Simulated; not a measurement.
**SnSe (model cell, started as wurtzite): from the cell to its phonons**

Task: relax SnSe (model cell, started as wurtzite), then find its harmonic phonons.

Method: DFT PBEsol, scalar-relativistic, plane waves, PAW.

The structure was built from a prototype and need not be the compound's stable phase.

**1. Set-up**

It takes space group P6_3mc (No. 186, hexagonal). Conventional cell: a = 4.728 Å, b = 4.728 Å, c = 7.721 Å, α = 90.00°, β = 90.00°, γ = 120.00°. Sn has 4 Se at 2.90 Å nearest. Se has 4 Sn at 2.90 Å nearest. Farther neighbours and most contacts between anions are not listed.

**2. Bringing the structure to rest, k-mesh 6×6×4**

Harmonic phonons are second derivatives at a point where the forces vanish, and they are wanted at zero stress, so atoms and cell are relaxed first.

input.yaml reads:

```yaml
crystal:
  lattice:
    - [4.72784, 0.0, 0.0]
    - [-2.36392, 4.09443, 0.0]
    - [0.0, 0.0, 7.72057]
  atoms:
    - { symbol: Sn, position: [0.333333, 0.666667, 0.0] }
    - { symbol: Sn, position: [0.666667, 0.333333, 0.5] }
    - { symbol: Se, position: [0.333333, 0.666667, 0.375] }
    - { symbol: Se, position: [0.666667, 0.333333, 0.875] }
kpoints:
  mp_grid: { grid: [6, 6, 4] }
hamiltonian:
  xc: pbesol
scf:
  occupations: { method: gaussian, width: 0.02 }
output:
  forces: true
  stress: true
  eigenvalues: true
  write_density: true
  write_potential: true
  elf: true
  volumetric_format: npy
relax:
  adjacent_minimum: "off"
  f_tol: 0.005
  max_steps: 80
  cell: { stress_tol: 0.05 }
```

Launch:

```sh
$ dft run input.yaml --threads 4 --pin off --max-ram 7168MiB --backend cpu --events-out ev --progress --plain --runs-dir out
```

Numbers of over 12 decimals in the logs are rounded to 6 here.

The program printed:

```text
Warning: the atoms were moved onto the symmetric positions of the space group found under crystal.symmetry.tolerance 1.0e-5 (fractional; no operation is sought that the atoms, as they stand in a round, miss by more than twice it, and no atom is moved by as much as it), and the run uses the moved positions. Before a round's move an operation carried an atom to 4.73e-6 Å from where it should land, the largest such dist [...]
Engine: dft, aarch64-unknown-linux-gnu
Pseudopotentials: kind: paw
Pseudopotential: Sn, paw, valence charge 14, recommended cutoff 420 eV (normal), Sn.paw
Pseudopotential: Se, paw, valence charge 16, recommended cutoff 420 eV (normal), Se.paw
Functional definition: PBEsol
  exchange = pbesol_x
  correlation = pbesol_c
Crystal: 4 atoms, lattice volume = 149.453 Å³
Basis set: ecut = 420 eV, 2875 PW (Γ), exchange–correlation on 64×64×108 points (8 copies of the dense FFT grid, shifted against one another)
Bands: 36, of which v1, the nominal top of the filled ones, is band 30 counted from 1 (29 counted from 0)
Symmetry: 12 space group operations
Space group: P63mc (ITA 186), of the structure as read, at distance tolerance 5.3e-5 Å
k-points: 21 of 144 (time reversal used)
Non-local potential: Sn, projectors of the file, l = 0: 2, l = 1: 2, l = 2: 2, l = 3: 2
Non-local potential: Se, projectors of the file, l = 0: 2, l = 1: 2, l = 2: 3, l = 3: 1
PAW form: soft (Blöchl's): semilocal exchange-correlation on the pseudo side does not see the compensation charge
PAW frozen core: Sn, regenerated for the run's functional, and the local potential with it (the file was generated under x = pbe(κ = 0.804, μ = 0.219515), c = pbe(β = 0.066725))
PAW frozen core: Se, regenerated for the run's functional, and the local potential with it (the file was generated under x = pbe(κ = 0.804, μ = 0.219515), c = pbe(β = 0.066725))
PAW one-centre angular grid: Sn, 590 points (default); XC on 64 Gauss nodes
PAW one-centre angular grid: Se, 590 points (default); XC on 64 Gauss nodes
Initial density: superposition of atomic densities (neutral atoms: chi_scale 0, normalization atom), corrected by the library's trained network
Initial wavefunctions: pseudopotential atomic-orbital guess
Functional: x = pbesol(κ = 0.804, μ = 0.123457), c = pbesol(β = 0.046)
SCF iter   1: F=—  HF=-22748.642280 eV  |F-HF|=—  |Δ(HF+E_count)|=         —  Δρ=1.58e-3  dr2=4.41e-3  ethr=1.77e-3  ⟨swp⟩=7.0  Hψ=3124  notcnv=0
preconditioner: auto → Resta (q_TF=auto, 2.343 Å⁻¹)  ε∞=3.9  [insulator: Δε(μ)=1.042 eV  Ē_g=7.957 eV  σ=0.020 eV  W_gap=1.00  n_scr=34 (ndim 8)  ℏωp=13.6 eV  f_vac=0.184  D(μ)=0.00/eV (n_scr^D=0)  ε∞_Penn≈3.9]
SCF iter   2: F=—  HF=-22748.639181 eV  |F-HF|=—  |Δ(HF+E_count)|=   3.10e-3  Δρ=8.28e-4  dr2=6.56e-4  ethr=7.35e-6  ⟨swp⟩=2.0  Hψ=1644  notcnv=0  defer=36
SCF iter   3: F=—  HF=-22748.639217 eV  |F-HF|=—  |Δ(HF+E_count)|=   3.58e-5  Δρ=2.42e-4  dr2=9.22e-5  ethr=1.09e-6  ⟨swp⟩=2.0  Hψ=1230  notcnv=0  defer=36
SCF iter   4: F=—  HF=-22748.639299 eV  |F-HF|=—  |Δ(HF+E_count)|=   8.20e-5  Δρ=1.18e-4  dr2=2.01e-5  ethr=1.54e-7  ⟨swp⟩=2.0  Hψ=874  notcnv=0  defer=36
SCF iter   5: F=—  HF=-22748.639347 eV  |F-HF|=—  |Δ(HF+E_count)|=   4.82e-5  Δρ=3.21e-5  dr2=1.96e-6  ethr=3.35e-8  ⟨swp⟩=2.0  Hψ=1140  notcnv=0  defer=36
SCF iter   6: F=—  HF=-22748.639350 eV  |F-HF|=—  |Δ(HF+E_count)|=   2.85e-6  Δρ=1.91e-5  dr2=5.21e-7  ethr=3.26e-9  ⟨swp⟩=2.0  Hψ=1140  notcnv=0  defer=36
SCF iter   7: F=-22748.639350 eV  HF=-22748.639350 eV  |F-HF|=1.91e-8  |Δ(HF+E_count)|=   4.35e-8  Δρ=6.93e-6  dr2=7.54e-8  ethr=1.67e-10  ⟨swp⟩=10.7  Hψ=5210  notcnv=0
SCF 1 converged in 7 iterations: F = -22748.639350 eV  dr2 = 7.54e-8
  greatest PAW one-centre occupation: 1.000 electrons in one spin orbital (limit 2), on the Se atom at site 3 (counted from 0), in its partial waves of l = 2
relax step   1: F+E_penalty+E_count = -22748.63935024 eV  Δ(F+E_penalty+E_count) = +0.000e0 eV  max|allowed force component| = 4.212e-2 eV/Å  Δτ_max = 0.0000 Å  P = -0.920 GPa  Ω = 149.453 Å³  (7 SCF iters, dr2 threshold 1.00e-7 eV, accepted)
Crystal: 4 atoms, lattice volume = 143.930 Å³
Basis set: ecut = 420 eV, 2803 PW (Γ), exchange–correlation on 64×64×108 points (8 copies of the dense FFT grid, shifted against one another)
Initial density: handed on by an earlier stage of this run
Initial wavefunctions: those handed on with the density
iter 1 solved again at ethr=1.22e-5 eV; its pass at ethr=3.10e-3 eV (dr2=7.35e-3 eV) is discarded
SCF iter   1: F=—  HF=-22748.667305 eV  |F-HF|=—  |Δ(HF+E_count)|=         —  Δρ=1.54e-3  dr2=6.91e-3  ethr=1.22e-5  ⟨swp⟩=2.0  Hψ=3897  notcnv=0
preconditioner: auto → Resta (q_TF=auto, 2.358 Å⁻¹)  ε∞=3.9  [insulator: Δε(μ)=0.915 eV  Ē_g=8.112 eV  σ=0.020 eV  W_gap=1.00  n_scr=34 (ndim 8)  ℏωp=13.8 eV  f_vac=0.170  D(μ)=0.00/eV (n_scr^D=0)  ε∞_Penn≈3.9]
SCF iter   2: F=—  HF=-22748.665485 eV  |F-HF|=—  |Δ(HF+E_count)|=   1.82e-3  Δρ=6.40e-4  dr2=9.57e-4  ethr=1.15e-5  ⟨swp⟩=2.1  Hψ=1033  notcnv=0
SCF iter   3: F=—  HF=-22748.665211 eV  |F-HF|=—  |Δ(HF+E_count)|=   2.74e-4  Δρ=2.16e-4  dr2=1.06e-4  ethr=1.60e-6  ⟨swp⟩=2.0  Hψ=1409  notcnv=0
SCF iter   4: F=—  HF=-22748.665192 eV  |F-HF|=—  |Δ(HF+E_count)|=   1.94e-5  Δρ=7.85e-5  dr2=2.08e-5  ethr=1.76e-7  ⟨swp⟩=2.0  Hψ=1384  notcnv=0
SCF iter   5: F=—  HF=-22748.665193 eV  |F-HF|=—  |Δ(HF+E_count)|=   1.41e-6  Δρ=2.74e-5  dr2=1.78e-6  ethr=3.47e-8  ⟨swp⟩=2.0  Hψ=962  notcnv=0
SCF iter   6: F=-22748.665196 eV  HF=-22748.665196 eV  |F-HF|=3.46e-7  |Δ(HF+E_count)|=   2.06e-6  Δρ=9.48e-6  dr2=2.24e-7  ethr=6.67e-10  ⟨swp⟩=11.0  Hψ=5760  notcnv=0
SCF 2 converged in 6 iterations: F = -22748.665196 eV  dr2 = 2.24e-7
  Residual-converged pass: ⟨swp⟩=1.0  Hψ=840  notcnv=0  max |occ|·‖R‖ = 6.9e-9 eV (tolerance 1.0e-8 eV)  dr2=2.24e-7  dr2_onsite=3.32e-8  max |Δocc| = 1.4e-243
  greatest PAW one-centre occupation: 1.000 electrons in one spin orbital (limit 2), on the Se atom at site 2 (counted from 0), in its partial waves of l = 2
relax step   2: F+E_penalty+E_count = -22748.66519586 eV  Δ(F+E_penalty+E_count) = -2.585e-2 eV  max|allowed force component| = 8.734e-3 eV/Å  Δτ_max = 0.0079 Å  P = +0.329 GPa  Ω = 143.930 Å³  energy of the carried Pulay correction = +6.367e-4 eV  (6 SCF iters, dr2 threshold 4.00e-7 eV, accepted)
Crystal: 4 atoms, lattice volume = 141.764 Å³
Basis set: ecut = 420 eV, 2767 PW (Γ), exchange–correlation on 64×64×108 points (8 copies of the dense FFT grid, shifted against one another)
iter 1 solved again at ethr=1.69e-5 eV; its pass at ethr=3.10e-3 eV (dr2=1.01e-2 eV) is discarded
[...]
SCF iter   6: F=-22748.701819 eV  HF=-22748.701819 eV  |F-HF|=3.85e-7  |Δ(HF+E_count)|=   1.79e-6  Δρ=9.56e-6  dr2=2.29e-7  ethr=6.67e-10  ⟨swp⟩=11.5  Hψ=6664  notcnv=0
SCF 3 converged in 6 iterations: F = -22748.701819 eV  dr2 = 2.29e-7
  Residual-converged pass: ⟨swp⟩=1.0  Hψ=840  notcnv=0  max |occ|·‖R‖ = 6.7e-9 eV (tolerance 1.0e-8 eV)  dr2=2.29e-7  dr2_onsite=2.78e-8  max |Δocc| = 2.3e-199
relax step   3: F+E_penalty+E_count = -22748.70181918 eV  Δ(F+E_penalty+E_count) = -3.662e-2 eV  max|allowed force component| = 4.618e-2 eV/Å  Δτ_max = 0.0333 Å  P = +0.713 GPa  Ω = 141.764 Å³  energy of the carried Pulay correction = +8.930e-4 eV  (6 SCF iters, dr2 threshold 4.00e-7 eV, accepted)
[...]
relax step   4: F+E_penalty+E_count = -22748.80861334 eV  Δ(F+E_penalty+E_count) = -1.068e-1 eV  max|allowed force component| = 1.665e-1 eV/Å  Δτ_max = 0.0575 Å  P = +0.513 GPa  Ω = 140.250 Å³  energy of the carried Pulay correction = +1.074e-3 eV  (7 SCF iters, dr2 threshold 4.00e-7 eV, accepted)
[...]
relax step   5: F+E_penalty+E_count = -22748.94769724 eV  Δ(F+E_penalty+E_count) = -1.391e-1 eV  max|allowed force component| = 2.485e-1 eV/Å  Δτ_max = 0.0746 Å  P = -0.301 GPa  Ω = 139.691 Å³  energy of the carried Pulay correction = +1.142e-3 eV  (6 SCF iters, dr2 threshold 4.00e-7 eV, accepted)
[...]
relax step   6: F+E_penalty+E_count = -22749.04504498 eV  Δ(F+E_penalty+E_count) = -9.735e-2 eV  max|allowed force component| = 2.219e-1 eV/Å  Δτ_max = 0.1010 Å  P = -0.291 GPa  Ω = 135.699 Å³  energy of the carried Pulay correction = +1.631e-3 eV  (7 SCF iters, dr2 threshold 4.00e-7 eV, accepted)
[...]
relax step   7: F+E_penalty+E_count = -22749.07668624 eV  Δ(F+E_penalty+E_count) = -3.164e-2 eV  max|allowed force component| = 1.837e-2 eV/Å  Δτ_max = 0.1610 Å  P = -0.309 GPa  Ω = 132.092 Å³  energy of the carried Pulay correction = +2.086e-3 eV  (7 SCF iters, dr2 threshold 4.00e-7 eV, accepted)
[...]
relax step   8: F+E_penalty+E_count = -22749.07899576 eV  Δ(F+E_penalty+E_count) = -2.310e-3 eV  max|allowed force component| = 4.432e-3 eV/Å  Δτ_max = 0.0473 Å  P = +0.064 GPa  Ω = 131.441 Å³  energy of the carried Pulay correction = +2.169e-3 eV  (6 SCF iters, dr2 threshold 3.99e-7 eV, accepted)
[...]
relax step   9: F+E_penalty+E_count = -22749.07902597 eV  Δ(F+E_penalty+E_count) = -3.021e-5 eV  max|allowed force component| = 8.598e-6 eV/Å  Δτ_max = 0.0016 Å  P = -0.002 GPa  Ω = 131.621 Å³  energy of the carried Pulay correction = +2.146e-3 eV  (5 SCF iters, dr2 threshold 2.83e-8 eV, accepted)
Basis set: ecut = 420 eV, 2595 PW (Γ), exchange–correlation on 72×72×90 points (8 copies of the dense FFT grid, shifted against one another)
Initial wavefunctions: pseudopotential atomic-orbital guess (no wavefunctions were taken with the density)
iter 1 solved again at ethr=2.30e-7 eV; its pass at ethr=3.10e-3 eV (dr2=1.38e-4 eV) is discarded
SCF iter   1: F=—  HF=-22749.071137 eV  |F-HF|=—  |Δ(HF+E_count)|=         —  Δρ=6.04e-4  dr2=2.15e-5  ethr=2.30e-7  ⟨swp⟩=3.0  Hψ=4912  notcnv=0
preconditioner: auto → Resta (q_TF=auto, 2.393 Å⁻¹)  ε∞=2.6  [insulator: Δε(μ)=0.440 eV  Ē_g=16.323 eV  σ=0.020 eV  W_gap=1.00  n_scr=22 (ndim 8)  ℏωp=20.5 eV  f_vac=0.163  D(μ)=0.00/eV (n_scr^D=0)  ε∞_Penn≈2.6]
SCF iter   2: F=—  HF=-22749.076759 eV  |F-HF|=—  |Δ(HF+E_count)|=   5.62e-3  Δρ=3.04e-4  dr2=3.85e-6  ethr=3.59e-8  ⟨swp⟩=2.6  Hψ=1076  notcnv=0
SCF iter   3: F=—  HF=-22749.078547 eV  |F-HF|=—  |Δ(HF+E_count)|=   1.79e-3  Δρ=1.25e-4  dr2=1.06e-6  ethr=6.42e-9  ⟨swp⟩=2.8  Hψ=1103  notcnv=0
SCF iter   4: F=—  HF=-22749.078902 eV  |F-HF|=—  |Δ(HF+E_count)|=   3.54e-4  Δρ=1.69e-5  dr2=1.97e-7  ethr=1.77e-9  ⟨swp⟩=2.1  Hψ=1359  notcnv=0
SCF iter   5: F=—  HF=-22749.078907 eV  |F-HF|=—  |Δ(HF+E_count)|=   5.34e-6  Δρ=3.78e-6  dr2=3.89e-8  ethr=3.29e-10  ⟨swp⟩=2.0  Hψ=1386  notcnv=0
SCF iter   6: F=—  HF=-22749.078907 eV  |F-HF|=—  |Δ(HF+E_count)|=   1.88e-7  Δρ=1.21e-6  dr2=6.48e-9  ethr=6.49e-11  ⟨swp⟩=2.0  Hψ=939  notcnv=0
SCF iter   7: F=-22749.078907 eV  HF=-22749.078907 eV  |F-HF|=6.18e-11  |Δ(HF+E_count)|=   1.13e-8  Δρ=1.25e-7  dr2=1.85e-11  ethr=1.00e-12  ⟨swp⟩=5.8  Hψ=3955  notcnv=0
SCF 10 converged in 7 iterations: F = -22749.078907 eV  dr2 = 1.85e-11
relax step  10: F+E_penalty+E_count = -22749.07890718 eV  Δ(F+E_penalty+E_count) = +1.188e-4 eV  max|allowed force component| = 8.029e-5 eV/Å  Δτ_max = 0.0000 Å  P = -0.010 GPa  Ω = 131.621 Å³  stress off target by 2.61e-2 GPa  SCF on the basis re-selected at this cell (its energy is not comparable with the rows above)  (7 SCF iters)
basis re-selected at this cell: Δ(F+E_penalty+E_count) = +1.188e-4 eV, ΔP = -0.008 GPa vs the last step (what re-selecting the basis moved, of the pressure what is left beyond the Pulay correction that the steps carried, after the strain that the cell walked since its last selection, with what the two solves' SCF thresholds leave and, on support functions, any second-order correction that the steps lacked; it is no measure of the basis error at this ecutwfc). The dense FFT grid was sized anew with the basis: this SCF ran on 36×36×45 points, the steps before it on 32×32×54, so part of this shift can come from that change (see relax.cell in the input reference). [rest of the remark cut]
SCF converged after 7 iterations
Free energy (F): -22749.078907 eV
Harris-Foulkes:  -22749.078907 eV  (|F-HF|=6.18e-11)
Internal energy: -22749.078907 eV  (E = F + TS)
E sigma→0 (E₀):  -22749.078907 eV
Fermi energy:    7.295583 eV
--- Per-component energies (eV) ---
  E_band       = -1090.713374
  E_kinetic    = 607.390300
  E_local      = -7863.300991  (includes V_loc(G=0)·N_el)
  E_nonlocal   = -1247.550701
  E_hartree    = 4032.040413
  E_xc         = -966.259472
  E_vxc        = -390.452909  (∫ρ·V_xc dr)
  E_paw        = -11857.841591  (= ΣΔE_a)
  E_vpaw       = -260.878634  (= ΣTr[D̂ρ^β])
  E_aug_tail   = -0.001156  (compensation charges beyond the density's cutoff)
  E_ewald      = -5456.142290
  E_core_change = 2.586580  (= ΣΔE_core)
  E_smearing   = -0.000000  (= −TS)
  E_closure    = -0.000000  (closes the sum)
  Σ components = -22749.078907   (vs F -22749.078907, Δ=0.00e0)
--- Forces (eV/Å), atoms counted from 1 ---
  atom   1  Sn     0.00000000     0.00000000    -0.00007990
  atom   2  Sn     0.00000000    -0.00000000    -0.00007990
  atom   3  Se    -0.00000000     0.00000000     0.00008068
  atom   4  Se    -0.00000000    -0.00000000     0.00008068
  max |Σ_I F_I| component: 1.57e-6 eV/Å
--- Stress (GPa, compression-positive) ---
       -0.001223       0.000000       0.000000
       -0.000000      -0.001223       0.000000
       -0.000000       0.000000      -0.026113
  P = ⅓ Tr σ = -0.0095 GPa (-0.095 kbar)
--- Band table (eV; the first three rows and the last of 21) ---
  k-point 0: bands = [... 26 lower, 3.0848, 4.4330, 4.4330, 4.5155, 7.8641, 7.8641, 9.5095, 9.5095, ... 2 higher]
  k-point 1: bands = [... 26 lower, 3.2594, 4.2156, 4.2156, 5.5099, 7.9170, 7.9170, 9.0510, 9.0510, ... 2 higher]
  k-point 2: bands = [... 26 lower, 3.7137, 3.7137, 5.2488, 5.2488, 8.3170, 8.3170, 8.3170, 8.3170, ... 2 higher]
  k-point 20: bands = [... 26 lower, 4.8870, 4.8870, 7.0759, 7.0759, 7.5153, 7.5153, 8.6638, 8.6638, ... 2 higher]
--- Relaxed structure (9 steps of the walk, 9 accepted, 1 SCFs on fresh bases) ---
  F+E_penalty+E_count = -22749.07890718 eV   max|allowed force component| = 8.029e-5 eV/Å   (the final SCF, on the basis selected at the relaxed cell)
  cell:  # Å, volume = 131.6207 Å³
    - [5.015816, 0.0, 0]
    - [-2.507908, 4.343824, 0]
    - [0, 0, 6.041022]
  atoms:
    - { symbol: Sn, position: [0.333333, 0.666667, -0.050451] }
    - { symbol: Sn, position: [0.666667, 0.333333, 0.449549] }
    - { symbol: Se, position: [0.333333, 0.666667, 0.425451] }
    - { symbol: Se, position: [0.666667, 0.333333, 0.925451] }
```

Run time: 71 s. Hardware: 4 threads of Arm Neoverse N1, shared host; peak memory 0.48 GiB.

Step by step:

| step | energy less that of the first step (eV) | largest force component (eV/Å) | pressure (GPa) | volume (Å³) |
| --- | --- | --- | --- | --- |
| 1 | 0.0000 | 0.0421 | -0.92 | 149.45 |
| 2 | -0.0258 | 0.0087 | 0.33 | 143.93 |
| 3 | -0.0625 | 0.0462 | 0.71 | 141.76 |
| 4 | -0.1693 | 0.1665 | 0.51 | 140.25 |
| 5 | -0.3083 | 0.2485 | -0.30 | 139.69 |
| 6 | -0.4057 | 0.2219 | -0.29 | 135.70 |
| 7 | -0.4373 | 0.0184 | -0.31 | 132.09 |
| 8 | -0.4396 | 0.0044 | 0.06 | 131.44 |
| 9 | -0.4397 | 0.0000 | 0.00 | 131.62 |
| 10* | -0.4396 | 0.0001 | -0.01 | 131.62 |

Relaxation steps marked * repeat the geometry before them on a plane-wave basis chosen anew for their cell, so energy and pressure can jump there.

The run keeps the 12 symmetry operations that it works with, so distortions that break them were not tested.

| cell as run | before | after | change |
| --- | --- | --- | --- |
| a (Å) | 4.728 | 5.016 | +6.1 % |
| b (Å) | 4.728 | 5.016 | +6.1 % |
| c (Å) | 7.721 | 6.041 | -21.8 % |
| volume (Å³/atom) | 37.36 | 32.91 | -11.9 % |

The atoms that moved most (Å, as changes of fractional coordinates times the final cell):

| atom | dx | dy | dz | length |
| --- | --- | --- | --- | --- |
| Se3 | 0.000 | 0.000 | 0.305 | 0.305 |
| Sn1 | 0.000 | 0.000 | -0.305 | 0.305 |
| Sn2 | 0.000 | 0.000 | -0.305 | 0.305 |
| Se4 | 0.000 | 0.000 | 0.305 | 0.305 |

The relaxed structure:

```cif
data_structure
_symmetry_space_group_name_H-M 'P 1'
_symmetry_Int_Tables_number 1
_cell_length_a 5.0158
_cell_length_b 5.0158
_cell_length_c 6.0410
_cell_angle_alpha 90.000
_cell_angle_beta 90.000
_cell_angle_gamma 120.000
_cell_volume 131.62
loop_
_atom_site_label
_atom_site_type_symbol
_atom_site_fract_x
_atom_site_fract_y
_atom_site_fract_z
_atom_site_occupancy
Sn1 Sn 0.33333 0.66667 0.94955 1
Sn2 Sn 0.66667 0.33333 0.44955 1
Se3 Se 0.33333 0.66667 0.42545 1
Se4 Se 0.66667 0.33333 0.92545 1
```

Numbers from this step:

| Quantity | Value |
| --- | --- |
| pressure | -0.009520 GPa |
| gap on the k-mesh | 0.4395 eV |
| volume per atom | 32.91 Å³ |
| direct gap on mesh | 0.4395 eV |

Valence density in the ac plane at fractional y = 0.333, with atoms of Sn and Se within 0.2 Å of it. It is the smooth field of the valence electrons, not physical close to the nuclei.

Values in e/Å³, 16 rows by 14 columns, each cell a mean:
```
 0  0  0  0  0  0  0  1 11 28 15  2  0  0
 0  0  0  0  0  0  0  1  9 24 13  2  0  0
 0  0  0  0  0  0  0  1  2  4  2  1  0  0
 0  0  0  0  0  0  0  0  1  1  1  0  0  0
 0  0  0  0  0  0  0  0  0  0  0  0  0  0
 0  0  0  0  0  0  0  0  0  0  0  0  0  0
 0  0  0  0  0  0  0  0  1  2  1  1  0  0
 0  0  0  0  0  0  0  1  4  7  5  2  0  0
 0  0  0  0  0  0  0  2  7 13  9  3  0  0
 0  0  0  0  0  0  0  1  5  8  6  2  0  0
 0  0  0  0  0  0  0  0  1  2  1  1  0  0
 0  0  0  0  0  0  0  0  0  0  0  0  0  0
 0  0  0  0  0  0  0  0  0  0  0  0  0  0
 0  0  0  0  0  0  0  0  0  0  0  0  0  0
 0  0  0  0  0  0  0  0  1  1  1  0  0  0
 0  0  0  0  0  0  0  1  2  5  3  1  0  0
```
Columns run along a (5.0 Å), rows up along c (6.0 Å). Atoms in or near the plane, at fractional coordinates: Sn at (0.67, 0.45), Se at (0.67, 0.93).

Electrostatic potential energy in the ac plane at fractional y = 0.333, with atoms of Sn and Se within 0.2 Å of it. With pseudopotentials it is smooth inside the atoms' cores, unlike the true potential.

Ten even steps from '_' (-12 eV) to '@' (10 eV), each cell a mean:
```
@@%%%%%%%%%%**__--++--__++%%
@@%%%%%%@@%%**__::++--__++%%
@@@@@@@@@@@@%%--______::##@@
@@@@@@@@@@@@@@##++--==##@@@@
@@@@@@@@@@@@@@%%%%####%%@@@@
@@@@@@@@@@@@%%##++==++##%%@@
@@@@@@@@@@@@##--......::**%%
@@@@@@@@@@%%++__**%%##..==%%
@@@@@@@@@@%%==..@@@@@@--::##
@@@@@@@@@@%%++__**@@##..==%%
@@@@@@@@@@@@##--..::..::**%%
@@@@@@@@@@@@%%##++==++##%%@@
@@@@@@@@@@@@@@@@%%%%%%@@@@@@
@@@@@@@@@@@@@@@@%%%%%%@@@@@@
@@@@@@@@@@@@@@##==::--**%%@@
@@%%%%%%@@@@%%::__..__..##@@
```
Columns run along a (5.0 Å; values clipped at the 3rd and 97th percentile), rows up along c (6.0 Å). Atoms in or near the plane, at fractional coordinates: Sn at (0.67, 0.45), Se at (0.67, 0.93).

ELF in the ac plane at fractional y = 0.333, with atoms of Sn and Se within 0.2 Å of it. It is the smooth field of the valence electrons, not physical close to the nuclei.

Ten even steps from '_' (0.00) to '@' (0.78), each cell a mean:
```
----==----++@@@@**::++@@@@**
----==----++%%@@**--++@@@@**
::::--::::==%%@@@@%%@@@@%%++
..........::++%%@@@@@@%%**::
__________..::==******++--..
__......__..::----==----::..
..------::::--==------==--::
--++**++----====..__..--==--
==**##**==--==--______--==--
--**##**==--====..__..--==--
::==++++--::--====--======::
..::--::....::--========::..
__......____..::------::..__
____....__..::==**##**++--..
....::::..::**%%@@@@@@@@**--
::------::==%%@@@@%%@@@@%%++
```
Columns run along a (5.0 Å), rows up along c (6.0 Å). Atoms in or near the plane, at fractional coordinates: Sn at (0.67, 0.45), Se at (0.67, 0.93).

In this step the volume went from 37.36 to 32.91 Å³/atom.

(Continued in part 2 of 2.)

[Logs are printed without paths, hosts, clocks, repeated set-up lines and the standing remarks that a program may print on its own settings, such as how far it seeks lower states.]

[Hosts, paths, dates, database ids (printed as entryN), source tags and the programs' standing remarks are cut or masked in the printed files.]
